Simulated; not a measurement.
Structure search for SmTa3Cl2

Theory: DFT PBE, scalar-relativistic, plane waves, PAW, and for the lanthanide a 4f-in-core norm-conserving potential. All cells share a 690 eV cutoff and Γ-centred k meshes spaced at most about 0.3 Å⁻¹ (about 0.25 or finer for metals, 2π included). No spin polarisation.

Formation energies are uncorrected and refer to the elements' standard structures at the same level (Cl₂ as a molecule).

Temperature and zero-point effects are left out. The comparison covers the computed candidates alone. For metals, differences of a few meV/atom aren't resolved. Spin–orbit coupling, which can matter for Ta, is left out. A magnetic state wasn't ruled out in cells without spin, among them P3m1, P-3m1, C2/m, P4mm.

Invented guesses were relaxed alike, and ends that match in structure were merged. ΔE counts from the first row. Coordination counts Cl atoms around Sm and Ta (those within 1.25 times the shortest such distance or 1.15 times the sum of covalent radii, 1.27 where that leaves under three; a plus sign parts nearer from farther groups; the shortest distance is added where it exceeds 1.18 times the sum of covalent radii; a slash parts the counts of unlike sites). The ends were matched against large subsets of the Crystallography Open Database and the Materials Project, so a missing match doesn't prove that a structure is unreported.

```json
{"#": "1", "reached from": "a relaxed cell, shaken at random and relaxed again", "type and space group": "P3m1 (No. 156)", "atoms": "6", "Å³/atom": "22.6", "coordination": "Sm 6, Ta 1/6+3 from 3.8 Å", "ΔE (meV/atom)": "0", "gap on mesh (eV)": "0.00", "in databases": "no match"}
{"#": "2", "reached from": "Li3YSb2 type (P-3m1)", "type and space group": "P-3m1 (No. 164)", "atoms": "6", "Å³/atom": "22.3", "coordination": "Sm 6, Ta 1/6+6 from 4.0 Å", "ΔE (meV/atom)": "10", "gap on mesh (eV)": "0.00", "in databases": "no match"}
{"#": "3", "reached from": "Li3PrBi2 type (C2/m)", "type and space group": "C2/m (No. 12)", "atoms": "6", "Å³/atom": "21.3", "coordination": "Sm 6, Ta 2/6 from 4.0 Å", "ΔE (meV/atom)": "46", "gap on mesh (eV)": "0.00", "in databases": "no match"}
{"#": "4", "reached from": "random cell", "type and space group": "P4mm (No. 99)", "atoms": "6", "Å³/atom": "23.2", "coordination": "Sm 4, Ta 1/4+4 from 3.8 Å", "ΔE (meV/atom)": "67", "gap on mesh (eV)": "0.00", "in databases": "no match"}
```

The lowest: Space group P3m1 (No. 156), trigonal, a = 4.837 Å, c = 6.697 Å. Around Sm lie 6 Cl at 2.79–2.95 Å, 1 Ta at 3.10 Å and 4 Ta at 3.60–3.73 Å; around Ta on its first site lie 1 Cl at 2.44 Å, 6 Ta at 2.86–2.90 Å and 3 Sm at 3.73 Å; Ta on its second site has 1 Cl at 2.49 Å and 6 Ta at 2.80–2.90 Å; Ta on its third site is surrounded by 6 Ta at 2.80–2.86 Å, 1 Sm at 3.10 Å and 1 Sm at 3.60 Å; around Cl on its first site lie 1 Ta at 2.44 Å, 3 Sm at 2.79 Å and 3 Cl at 2.97 Å; 1 more site not described. Its energy over the elements is −0.25 eV/atom. Whether it is stable depends on the other phases of the system, which aren't compared here. An observed structure of this formula, if there is one, may be missing.

Space group P3m1 (No. 156). a = 4.837 Å, b = 4.837 Å, c = 6.697 Å, α = 90.00°, β = 90.00°, γ = 120.00°
| atom | site | symmetry | x | y | z |
| --- | --- | --- | --- | --- | --- |
| Sm | 1a | 3m. | 0.0000 | 0.0000 | 0.9467 |
| Ta | 1b | 3m. | 0.3333 | 0.6667 | 0.5763 |
| Ta | 1c | 3m. | 0.6667 | 0.3333 | 0.4615 |
| Ta | 1a | 3m. | 0.0000 | 0.0000 | 0.4842 |
| Cl | 1b | 3m. | 0.3333 | 0.6667 | 0.9410 |
| Cl | 1c | 3m. | 0.6667 | 0.3333 | 0.0903 |

The second: Space group P-3m1 (No. 164), trigonal, a = 4.868 Å, c = 6.513 Å. Around Sm lie 6 Cl at 2.84 Å, 2 Ta at 3.26 Å and 6 Ta at 4.03 Å; around Ta on a site of symmetry 3m lie 1 Cl at 2.45 Å, 6 Ta at 2.83–2.90 Å and 3 Sm at 4.03 Å; Ta on a site of symmetry -3m has 6 Ta at 2.83 Å and 2 Sm at 3.26 Å; Cl has 1 Ta at 2.45 Å, 3 Sm at 2.84 Å and 3 Cl at 2.94 Å. Counting Cl atoms around Sm and Ta, the first has Sm 6, Ta 1/6+3 from 3.8 Å and the second has Sm 6, Ta 1/6+6 from 4.0 Å. Cells relaxed within their symmetry can be saddle points.

```yaml
crystal:
  lattice:
    - [4.86760, 0.00000, 0.00000]
    - [-2.43380, 4.21546, 0.00000]
    - [0.00000, 0.00000, 6.51262]
  atoms:
    - { symbol: Sm, position: [0.00000, 0.00000, 0.00000] }
    - { symbol: Ta, position: [0.33333, 0.66667, 0.55593] }
    - { symbol: Ta, position: [0.66667, 0.33333, 0.44407] }
    - { symbol: Ta, position: [0.00000, 0.00000, 0.50000] }
    - { symbol: Cl, position: [0.33333, 0.66667, 0.93244] }
    - { symbol: Cl, position: [0.66667, 0.33333, 0.06756] }
```

Some structure types and database cells were kept out of the candidates from the start, so a known form may be missing.

The lanthanide is trivalent by construction, without f bands, f moments or other valences. The reference runs of the other elements, and any phases without the lanthanide, used 420 eV, which shifts energies against them by under 10 meV/atom. The lanthanide's reference is the lowest of its hcp, dhcp and fcc cells.
